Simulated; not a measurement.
Theory: DFT PBE, scalar-relativistic, plane waves, PAW. Settings: cutoff 420 eV, Γ-centred meshes spaced at most about 0.3 Å⁻¹, and about 0.25 Å⁻¹ or finer for metals (2π included), Gaussian smearing. No spin polarisation.

These are static total energies at zero pressure.

Compare these two cells of NaSc, each relaxed at this level.

A.

```xyz
4
Lattice="0.0000 3.8596 3.8596 3.8596 0.0000 3.8596 3.8596 3.8596 0.0000" Properties=species:S:1:pos:R:3 pbc="T T T"
Na    3.8596    3.8596    3.8596
Na    5.7894    5.7894    5.7894
Sc    0.0000    0.0000    0.0000
Sc    1.9298    1.9298    1.9298
```

B.

```xyz
2
Lattice="3.8196 0.0000 0.0000 0.0000 3.8196 0.0000 0.0000 0.0000 3.8196" Properties=species:S:1:pos:R:3 pbc="T T T"
Na    0.0000    0.0000    0.0000
Sc    1.9098    1.9098    1.9098
```

Task: Which form is favoured at zero pressure, and by what margin per atom?

Result: A is lower, by 37 meV/atom. A has the NaTl (B32) type, space group Fd-3m (No. 227), 28.7 Å³/atom and no gap on its mesh; B has the caesium chloride type, space group Pm-3m (No. 221), 27.9 Å³/atom and no gap. The lower one is the more open, so pressure narrows the difference. Even the lower one lies +0.55 eV/atom against the reference forms of the elements (uncorrected), so neither is stable at this level. In A, Na is surrounded by 4 Na at 3.34 Å, 4 Sc at 3.34 Å and 6 Sc at 3.86 Å; Sc has 4 Na at 3.34 Å, 4 Sc at 3.34 Å and 6 Na at 3.86 Å. In B, around Na lie 8 Sc at 3.31 Å and 6 Na at 3.82 Å; around Sc lie 8 Na at 3.31 Å and 6 Sc at 3.82 Å. Both come from invented guesses. The lowest form computed isn't among them: it has Na and Sc ordered on hcp sites, space group P-6m2 (No. 187), 28.1 Å³/atom and lies 193 meV/atom below the best shown.

Cells relaxed within their symmetry can be saddle points. Some types were kept out of the candidates beforehand, so the set may lack a known form.
